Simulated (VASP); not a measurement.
## ZnSnN2 (II-IV-V2 ordering on zincblende lattice), PBE single-point calculation: VASP's output and the unnamed code's

POSCAR

```
Zn Sn N
 1.0000000000000000
     1.6938911213196415    0.9779684948718119    5.4691800203564016
    -1.6938911213196415    0.9779684948718119    5.4691800203564016
    -0.0000000000000000   -1.9559369897436238    5.4691800203564016
 Zn  Sn  N
   1   1   2
Cartesian
  1.6938911213196417  0.9779684948718121  5.5591334064131059
 -0.0000000000000000  0.0000000000000000  8.1232524330154217
  0.0000000000000000  0.0000000000000000  6.1084901770304700
 -0.0000000000000001 -0.0000000000000000 14.3914991124092708
```

VASP ran with the recommended PBE PAW datasets (36 valence electrons in the cell).

From OUTCAR

```
k-points           NKPTS =     65   k-points in BZ     NKDIM =     65   number of bands    NBANDS=     26

   NELECT =      36.0000    total number of electrons

   dimension x,y,z NGX =    48 NGY =   48 NGZ =   48
   dimension x,y,z NGXF=    96 NGYF=   96 NGZF=   96

  energy-cutoff  :      520.00
  volume of cell :       54.36
      direct lattice vectors                 reciprocal lattice vectors
     1.693891121  0.977968495  5.469180020     0.295178358  0.170421305  0.060947589
    -1.693891121  0.977968495  5.469180020    -0.295178358  0.170421305  0.060947589
     0.000000000 -1.955936990  5.469180020     0.000000000 -0.340842609  0.060947589

 k-points in reciprocal lattice and weights: KPOINTS created by Atomic Simulation Env
   0.00000000  0.00000000  0.00000000       0.002
   0.12500000 -0.00000000  0.00000000       0.012
   0.25000000 -0.00000000  0.00000000       0.012
   0.37500000  0.00000000  0.00000000       0.012
   0.50000000 -0.00000000  0.00000000       0.006
   0.12500000  0.12500000  0.00000000       0.012
   0.25000000  0.12500000  0.00000000       0.023
   0.37500000  0.12500000  0.00000000       0.023
   ...

 E-fermi :   6.0780

 k-point     1 :       0.0000    0.0000    0.0000
  band No.  band energies     occupation
      1     -16.0412      2.00000
      2     -15.9765      2.00000
      3     -15.9765      2.00000
      4     -15.7325      2.00000
      5     -15.7325      2.00000
      6     -10.7067      2.00000
      7      -7.8963      2.00000
      8      -1.4037      2.00000
      9      -0.1128      2.00000
     10      -0.1128      2.00000
     11       0.1683      2.00000
     12       0.5352      2.00000
     13       0.5352      2.00000
     14       3.3168      2.00000
     15       3.3168      2.00000
     16       4.8827      2.00000
     17       5.3088      2.00000
     18       6.0865      0.78997
     19       6.0865      0.78997
     20       8.9886      0.00000
     21      12.6103      0.00000
     22      13.0003      0.00000
     23      13.0003      0.00000
     24      15.3910      0.00000
     25      16.1875      0.00000
     26      16.1875      0.00000

 k-point     2 :       0.1250   -0.0000    0.0000
  band No.  band energies     occupation
      1     -16.0506      2.00000
      2     -15.9690      2.00000
      3     -15.9519      2.00000
      4     -15.7480      2.00000
      5     -15.7351      2.00000
      6     -10.5049      2.00000
      7      -7.8239      2.00000
      8      -1.2522      2.00000
      9      -0.1351      2.00000
     10      -0.0630      2.00000
     11       0.1941      2.00000
     12       0.4940      2.00000
     13       0.5284      2.00000
     14       2.2885      2.00000
     15       3.1261      2.00000
     16       4.7247      2.00000
     17       5.1259      2.00000
     18       5.8600      1.99996
     19       6.4233      0.00000
     20       9.7655      0.00000
     21      11.6722      0.00000
     22      13.0625      0.00000
     23      13.2464      0.00000
     24      15.1602      0.00000
     25      15.8118      0.00000
     26      16.5062      0.00000

 k-point     3 :       0.2500   -0.0000    0.0000
  band No.  band energies     occupation
      1     -16.0967      2.00000
      2     -15.9304      2.00000
      3     -15.8933      2.00000
      4     -15.7817      2.00000
      5     -15.7398      2.00000
      6      -9.9404      2.00000
      7      -7.6645      2.00000
      8      -1.0474      2.00000
      9      -0.1523      2.00000
     10       0.0454      2.00000
     11       0.1130      2.00000
     12       0.3227      2.00000
     13       0.5309      2.00000
     14       1.2639      2.00000
     15       2.7085      2.00000
     16       3.5085      2.00000
     17       4.5212      2.00000
     18       5.3360      2.00000
     19       7.5764      0.00000
     20      10.1068      0.00000
     21      11.5926      0.00000
     22      12.8185      0.00000
     23      13.7319      0.00000
     24      14.4478      0.00000
     25      15.2795      0.00000
     26      17.2496      0.00000

 ...

  Total        1.6860117      1.6860117      1.7617584      0.0000000      0.0000000      0.0000000
  in kB       49.6920983     49.6920983     51.9245949      0.0000000      0.0000000      0.0000000
  external PRESSURE =      50.4362639 kB  Pullay stress =       0.0000000 kB

 POSITION                                       TOTAL-FORCE (eV/Angst)
 -----------------------------------------------------------------------------------
      0.00000      0.00000      0.08995         0.000000      0.000000      0.015438
      0.00000      0.00000      8.12325         0.000000      0.000000     -0.021012
      0.00000      0.00000      6.10849         0.000000      0.000000     -0.192921
      0.00000      0.00000     14.39150         0.000000     -0.000000      0.198495
 -----------------------------------------------------------------------------------
    total drift:                                0.000000      0.000000     -0.000481

  FREE ENERGIE OF THE ION-ELECTRON SYSTEM (eV)
  ---------------------------------------------------
  free  energy   TOTEN  =       -20.9861640272 eV

  energy  without entropy=      -20.9857483384  energy(sigma->0) =      -20.98595618
```

Each program uses its own PAW datasets. VASP's cell holds 36 valence electrons and the unnamed code's 36. The unnamed code's stress includes a Pulay correction; VASP's doesn't.

Problem. What does the unnamed code give for the same cell and level of theory?

Solution. gap between bands v and c -0.05 eV (bands overlap: a metal); least direct gap 0.00 eV; pressure 4.7 GPa; largest force 0.20 eV/Å.

The unnamed code printed

```
SCF 1 converged in 9 iterations: F = -10110.552799 eV  dr2 = 1.78e-8
  greatest PAW one-centre occupation: 0.993 electrons in one spin orbital (limit 2), on the Sn atom at site 1 (counted from 0), in its partial waves of l = 2
NSCF: frozen V_eff on 9 k-points
SCF converged after 9 iterations
Free energy (F): -10110.552799 eV
Harris-Foulkes:  -10110.552799 eV  (|F-HF|=8.62e-10)
Internal energy: -10110.552390 eV  (E = F + TS)
E sigma→0 (E₀):  -10110.552595 eV
Entropy (-TS):   -0.000409 eV (-0.102 meV/atom)
Fermi energy:    10.451251 eV
--- Per-component energies (eV) ---
  E_band       = -5.133420
  E_kinetic    = 577.784412
  E_local      = -2842.916484  (includes V_loc(G=0)·N_el)
  E_nonlocal   = 676.455702
  E_hartree    = 1341.372597
  E_xc         = -637.862102
  E_vxc        = -298.707279  (∫ρ·V_xc dr)
  E_paw        = -6225.225890  (= ΣΔE_a)
  E_vpaw       = -800.492557  (= ΣTr[D̂ρ^β])
  E_aug_tail   = -0.000195  (compensation charges beyond the density's cutoff)
  E_ewald      = -3000.160430
  E_smearing   = -0.000409  (= −TS)
  E_closure    = 0.000000  (closes the sum)
  Σ components = -10110.552799   (vs F -10110.552799, Δ=0.00e0)
--- Forces (eV/Å), atoms counted from 1 ---
  atom   1  Zn    -0.00000000     0.00000000     0.01226265
  atom   2  Sn     0.00000000    -0.00000000    -0.00964956
  atom   3  N      0.00000000    -0.00000000    -0.19799359
  atom   4  N      0.00000000     0.00000000     0.19543785
  max |Σ_I F_I| component: 5.73e-5 eV/Å
--- Stress (GPa, compression-positive) ---
        4.620170       0.000000       0.000000
        0.000000       4.620170       0.000000
        0.000000       0.000000       4.866418
  P = ⅓ Tr σ = 4.7023 GPa (47.023 kbar)
--- Band table (eV; the first three rows and the last of 65) ---
  k-point 0: bands = ["-11.6726", "-11.5999", "-11.5999", "-11.3625", "-11.3625", "-6.3197", "-3.5243", "2.9702", "4.2640", "4.2640", "4.5474", "4.9150", "4.9150", "7.7093", "7.7093", "9.2761", "9.6836", "10.4596", "10.4596", "13.3731", "16.9876", "17.3953", "17.3953"]
  k-point 1: bands = ["-11.6792", "-11.5953", "-11.5754", "-11.3779", "-11.3651", "-6.1179", "-3.4520", "3.1218", "4.2419", "4.3137", "4.5733", "4.8742", "4.9082", "6.6827", "7.5187", "9.1027", "9.5024", "10.2334", "10.8098", "14.1498", "16.0620", "17.4431", "17.6390"]
  k-point 2: bands = ["-11.7224", "-11.5602", "-11.5173", "-11.4112", "-11.3694", "-5.5535", "-3.2927", "3.3300", "4.2263", "4.4221", "4.4953", "4.7033", "4.9107", "5.6512", "7.1006", "7.8841", "8.8973", "9.7088", "11.9657", "14.5010", "15.9723", "17.1972", "18.1180"]
  k-point 64: bands = ["-11.6712", "-11.5999", "-11.5999", "-11.3623", "-11.3623", "-6.1219", "-3.9771", "3.1494", "4.2474", "4.2474", "4.9123", "4.9123", "6.3016", "6.5717", "7.7865", "7.7865", "10.3341", "10.3341", "11.0062", "13.3166", "17.2071", "17.6433", "17.6433"]
```

Cost: the PBE single point behind this (4 atoms in its input) took 5.5 min of wall time on one MPI rank of Intel Xeon Platinum 8488C. Command: `mpirun -np 1 vasp_std`. The host was shared, so the time is rough.
